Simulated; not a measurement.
Ga₂AsN as one 8-atom ordering (R3m) on the zincblende lattice, relaxed with r2SCAN. The symmetry is R3m (No. 160, trigonal); conventional cell a = 3.597 Å, c = 35.752 Å, 16.69 Å³ an atom. N has 4 Ga at 1.94–2.15 Å; N has 4 Ga at 1.94–2.14 Å; As has 4 Ga at 2.32–2.45 Å; As has 4 Ga at 2.34–2.40 Å; Ga has 4 N at 1.94–2.15 Å; Ga has 3 N at 2.14 Å and 1 As at 2.45 Å; Ga has 4 As at 2.32–2.40 Å; Ga has 1 N at 1.94 Å and 3 As at 2.34 Å.

```
N As Ga
1.0
     1.79844    1.03833   11.91721
    -1.79844    1.03833   11.91721
     0.00000   -2.07666   11.91721
N As Ga
2 2 4
Cartesian
  0.0000 0.0000 0.2317
  0.0000 0.0000 26.5460
  0.0000 0.0000 17.6079
  0.0000 0.0000 9.1362
  0.0000 0.0000 24.6073
  0.0000 0.0000 15.1582
  0.0000 0.0000 6.7351
  0.0000 0.0000 34.0462
```

The questions ask for values computed with an electronic-structure code on this geometry. Simulation only: non-magnetic, and no claim that this is the phase found in nature.

Question: What gap does PBE give, and where are the band edges?

Answer: PBE gives no gap: the lowest nominally empty band dips 0.26 eV below the top of the last filled one (its bottom at L–Γ (0.70 of the way from L), the top at Γ), so the cell is a metal or semimetal at this level.

Question: Estimate the gap with PBE+SOC on 8×8×8.

Answer: With PBE+SOC the bands overlap by 0.25 eV (counted from 1, band 92 peaks at Γ and band 93 bottoms out at L–Γ (0.70 of the way from L)): no gap.

Question: How does the gap change from PBE to r2SCAN (8×8×8)?

Answer: r2SCAN gives no gap: the lowest nominally empty band dips 0.38 eV below the top of the last filled one (its bottom at L–Γ (0.70 of the way from L), the top at Γ), so the cell is a metal or semimetal at this level.

Question: What do these levels agree on?

Answer: No level opens a gap, but no hybrid is among them, and semilocal functionals can close a real gap.

Only the levels marked +SOC include spin-orbit coupling.

Where an edge lies off the special points, it is a point of the mesh or the k point where a search put PBE's edge or least direct gap, reused for the other functionals, whose own edges may lie a little apart.
